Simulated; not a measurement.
Computed with an electronic-structure code, DFT PBE, scalar-relativistic, plane waves, PAW. All cells share a 420 eV cutoff and Γ-centred k meshes spaced about 0.3 Å⁻¹ or finer (0.25 for metals, 2π included). No spin polarisation.

This relaxed La₅N₂ cell comes from a structure search over trial cells.

```cif
data_structure
_symmetry_space_group_name_H-M 'P-3m1'
_symmetry_Int_Tables_number 164
_cell_length_a 3.7216
_cell_length_b 3.7216
_cell_length_c 15.9891
_cell_angle_alpha 90.000
_cell_angle_beta 90.000
_cell_angle_gamma 120.000
_cell_volume 191.78
loop_
_atom_site_label
_atom_site_type_symbol
_atom_site_symmetry_multiplicity
_atom_site_Wyckoff_symbol
_atom_site_fract_x
_atom_site_fract_y
_atom_site_fract_z
_atom_site_occupancy
La1 La 1 a 0.00000 0.00000 0.00000 1
La2 La 2 d 0.66667 0.33333 0.81720 1
La3 La 2 d 0.66667 0.33333 0.40914 1
N1 N 2 d 0.66667 0.33333 0.10398 1
```

Question: Is this structure dynamically stable?

Answer: As far as tested, yes. The phonons on a 2×2×1 q mesh of the computed 7-atom cell show no imaginary mode. (Phonon run: 12×12×2 k mesh, Gaussian smearing of 0.10 eV.) After random moves of the atoms it relaxes back. The optical modes at Γ run from 14 to 320 cm⁻¹, and the highest mode on the mesh lies at 326 cm⁻¹. La on a site of symmetry -3m has 6 N at 2.72 Å and 12 La at 3.63–3.72 Å; La on a site of symmetry 3m has 3 N at 2.49 Å, 9 La at 3.63–3.72 Å and 3 La at 4.21 Å; La on a second site of symmetry 3m has 9 La at 3.61–3.72 Å and 3 La at 4.21 Å; around N lie 3 La at 2.49 Å and 3 La at 2.72 Å. The phonon run warned that its eigensolver hadn't fully converged.

An odd number of electrons in the primitive cell allows no gap without spin; a larger cell or a magnetic state could open one. The cell is a metal run without spin; a magnetic state may lie lower. Phonons of metals hang on the k mesh and the smearing.

Wall-clock times, where recorded: PBE cell relaxation (7 atoms), 2.6 min on one thread; PBE phonon run, 12 min on 3 threads. They ran on Intel Xeon Platinum 8259CL (Skylake/Cascade Lake). Launch command of the longer: `dft run input.yaml --threads 3 --pin off --max-ram 7680MiB --backend cpu --events-out ev --progress --plain --runs-dir out`. Each time covers all that its run computed. The hosts were shared with other jobs. The program was a development build.
